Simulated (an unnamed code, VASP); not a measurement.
# Cr in VASP and in the unnamed code

File POSCAR:

```
Cr
1.0
   -1.4149597590      1.4149597590      1.4149597590
    1.4149597590     -1.4149597590      1.4149597590
    1.4149597590      1.4149597590     -1.4149597590
Cr
1
Direct
    0.0000000000      0.0000000000      0.0000000000
```

The input INCAR.step1:

```
SYSTEM = Cr
ALGO = Normal
EDIFF = 1E-4
ENCUT = 520
GGA = PE
ISMEAR = 0
LASPH = .TRUE.
LCHARG = .FALSE.
LREAL = .FALSE.
LWAVE = .TRUE.
NBANDS = 12
NELM = 80
PREC = Accurate
SIGMA = 1.0
```

INCAR.step2

```
SYSTEM = Cr
ALGO = Normal
EDIFF = 1E-7
ENCUT = 520
ISIF = 2
ISMEAR = 0
ISTART = 1
LASPH = .TRUE.
LCHARG = .TRUE.
LELF = .TRUE.
LMIXTAU = .TRUE.
LREAL = .FALSE.
LVHAR = .TRUE.
LWAVE = .FALSE.
METAGGA = R2SCAN
NBANDS = 12
NELM = 80
PREC = Accurate
SIGMA = 1.0
```

Contents of KPOINTS:

```
k-points
0
G
  15 15 15
  0 0 0
```

Input for the unnamed code:

```yaml
crystal:
  lattice:
    - [-1.414959759, 1.414959759, 1.414959759]
    - [1.414959759, -1.414959759, 1.414959759]
    - [1.414959759, 1.414959759, -1.414959759]
  atoms:
    - { symbol: Cr, position: [0.0, 0.0, 0.0] }
hamiltonian:
  xc: r2scan
  pseudopotentials:
    kind: paw
    paw:
      Cr: "pseudopotentials/Cr.paw"
basis:
  ecutwfc: 500
  fft_grid_basis: typed
kpoints:
  mp_grid: { grid: [15, 15, 15], shift: [0, 0, 0] }
magnetization:
  spin_polarized: false
scf:
  occupations: { method: gaussian, width: 1.0 }
  lower_state_search: "off"
output:
  stress: true
  write_density: true
  write_potential: true
  elf: true
  volumetric_format: npy
```

Alike in both runs: task single point; functional r2SCAN; k mesh 15 × 15 × 15; occupations gaussian, width 1 eV; no spin polarisation.

|  | VASP | unnamed code |
| --- | --- | --- |
| version | VASP 6.6.1 | unnamed code |
| potentials or method | VASP PAW PBE potentials, release 64 (Cr_pv) | plane waves (500 eV) with PAW, scalar-relativistic |
| plane-wave cutoff (eV) | 520 | 500 |
| valence electrons in the cell | 12 | 14 |

```csv
,VASP,unnamed code,unnamed code less VASP
pressure (GPa),4.1,3.4,-0.75
```

The two sets of potentials don't hold the same shells in valence.

Caveats: the PAW data sets were made with another functional, which shifts forces and pressure a little (VASP); the run has no spin polarisation. Spin polarisation is off, so any magnetic state and its effect on volume and gap are missing.

How long it took:

- unnamed code: 1.7 s of wall time on 2 threads of an Arm Neoverse V1, started by `dft run input.yaml --threads 2 --pin off --max-ram 5120MiB --backend cpu --events-out ev --progress --plain --runs-dir out`.

Each run was timed once on a host shared with other jobs, which can slow it. A time includes anything else that the run computed. The unnamed code was a development build. These times show the scale of the cost.
